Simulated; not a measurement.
Wanted: the native input for a run.

```yaml
Task: single point
Functional: r2SCAN
Potentials_or_basis: built-in PAW
Cutoff: "500 eV (not typed: the program's choice for these potentials)"
k_mesh: 5 × 5 × 5
Occupations: gaussian, width 0.05 eV
Spin: collinear spin, antiferromagnetic start
Starting_moments: "[4.0, -4.0, 0.0, 0.0, 0.0, 0.0] μB"
Hubbard_terms: Mn d U = 2 eV
Hubbard_projectors: ortho-atomic (the default)
Double_counting: fll (the default)
```

The system is MnBr2.

```
Mn Br
1.0
     3.34348    3.34348    6.68696
     3.34348   -3.34348    0.00000
     3.34348    3.34348    0.00000
Mn Br
2 4
Direct
  0.00000 0.00000 0.00000
  0.50000 0.50000 0.00000
  0.25000 0.00000 0.25000
  0.75000 0.50000 0.25000
  0.75000 0.00000 0.75000
  0.25000 0.50000 0.75000
```

The cell comes from a database or a generator and needn't be the stable form of this composition.

The cell isn't the ideal one: another cell of the same crystal, with 6 atoms.

The input as run:

input.yaml

```yaml
crystal:
  lattice:
    - [3.34348178, 3.34348178, 6.68696356]
    - [3.34348178, -3.34348178, 0.0]
    - [3.34348178, 3.34348178, 0.0]
  atoms:
    - { symbol: Mn, position: [0.0, 0.0, 0.0], spin: 4.0 }
    - { symbol: Mn, position: [0.5, 0.5, 0.0], spin: -4.0 }
    - { symbol: Br, position: [0.25, 0.0, 0.25] }
    - { symbol: Br, position: [0.75, 0.5, 0.25] }
    - { symbol: Br, position: [0.75, 0.0, 0.75] }
    - { symbol: Br, position: [0.25, 0.5, 0.75] }
hamiltonian:
  xc: r2scan
  pseudopotentials: { kind: paw }
  hubbard: { sites: [{ species: Mn, l: d, u_eff: 2.0 }] }
magnetization:
  spin_polarized: true
kpoints:
  mp_grid: { grid: [5, 5, 5] }
scf:
  occupations: { method: gaussian, width: 0.05 }
output:
  forces: true
  stress: true
  eigenvalues: true
```

Potentials or basis: built-in PAW.

The run is started by

```bash
$ dft run input.yaml --threads 2 --pin off --max-ram 5632MiB --backend cpu --events-out ev --progress --plain --runs-dir out
```

It gave:

The pressure is 2.6 GPa. The band gap on the k mesh is 2.27 eV, the net moment is 0.00 μB per cell and the absolute moment is 9.83 μB per cell. The site moments are Mn +4.68, -4.68; Br +0.00, -0.00 μB.

Caveat: the magnetic or orbital state may not be the lowest; odd divisions of the mesh miss points on the zone boundary, where band edges often lie, so the gap on the mesh can be too wide; the PAW data sets come from PBE, with cores solved anew for the run's functional, which leaves a small shift of forces and pressure.

It took 21 s on 2 threads of Arm Neoverse V1, on a shared host, peak memory 0.97 GiB.
